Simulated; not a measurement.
All numbers below come from DFT PBE, scalar-relativistic, plane waves, PAW. Settings: cutoff 420 eV, Γ-centred meshes spaced at most about 0.3 Å⁻¹, and about 0.25 Å⁻¹ or finer for metals (2π included), Gaussian smearing. No spin polarisation.

These are static total energies at zero pressure.

**Question.** Order these relaxed structures of In₂SnTe₃ by energy, lowest first, with the energy over the lowest of them.
A.

Space group P4/mmm (No. 123). a = 5.923 Å, b = 5.923 Å, c = 6.048 Å, α = 90.00°, β = 90.00°, γ = 90.00°
```json
{"atom": "In", "site": "1a", "symmetry": "4/mmm", "x": "0.0000", "y": "0.0000", "z": "0.0000"}
{"atom": "In", "site": "1c", "symmetry": "4/mmm", "x": "0.5000", "y": "0.5000", "z": "0.0000"}
{"atom": "Sn", "site": "1d", "symmetry": "4/mmm", "x": "0.5000", "y": "0.5000", "z": "0.5000"}
{"atom": "Te", "site": "2f", "symmetry": "mmm.", "x": "0.0000", "y": "0.5000", "z": "0.0000"}
{"atom": "Te", "site": "1b", "symmetry": "4/mmm", "x": "0.0000", "y": "0.0000", "z": "0.5000"}
```

B.

Space group P4mm (No. 99). a = 4.453 Å, b = 4.453 Å, c = 10.501 Å, α = 90.00°, β = 90.00°, γ = 90.00°
```csv
atom,site,symmetry,x,y,z
In,1b,4mm,0.5000,0.5000,0.7538
In,1a,4mm,0.0000,0.0000,0.2422
Sn,1a,4mm,0.0000,0.0000,0.5326
Te,2c,2mm.,0.5000,0.0000,0.0136
Te,1b,4mm,0.5000,0.5000,0.4441
```

C.

Space group P-4m2 (No. 115). a = 4.370 Å, b = 4.370 Å, c = 10.464 Å, α = 90.00°, β = 90.00°, γ = 90.00°
| atom | site | symmetry | x | y | z |
| --- | --- | --- | --- | --- | --- |
| In | 2g | 2mm. | 0.0000 | 0.5000 | 0.6232 |
| Sn | 1a | -4m2 | 0.0000 | 0.0000 | 0.0000 |
| Te | 2g | 2mm. | 0.0000 | 0.5000 | 0.3314 |
| Te | 1b | -4m2 | 0.5000 | 0.5000 | 0.0000 |

**Answer.** C (0 meV/atom), B (131 meV/atom), A (250 meV/atom). Counting Te atoms around In and Sn (those within 1.25 times the shortest such distance or 1.15 times the sum of covalent radii; a plus sign parts nearer from farther groups; the shortest distance is added where it is long for a bond; a slash parts the counts of unlike sites): C has In 5, Sn 4; B has In 5/4+4, Sn 4 from 3.3 Å; A has In 4/6, Sn 12 from 4.2 Å. All come from invented guesses.

No dispersion correction is applied, so the spacing and binding between layers, chains or molecules are poorly described (P-4m2), and this can change margins and order among such cells. Spin–orbit coupling, which can matter for Te, is left out. Cells relaxed within their symmetry can be saddle points. Some structure types and database cells were kept out of the candidates from the start, so a known form may be missing.
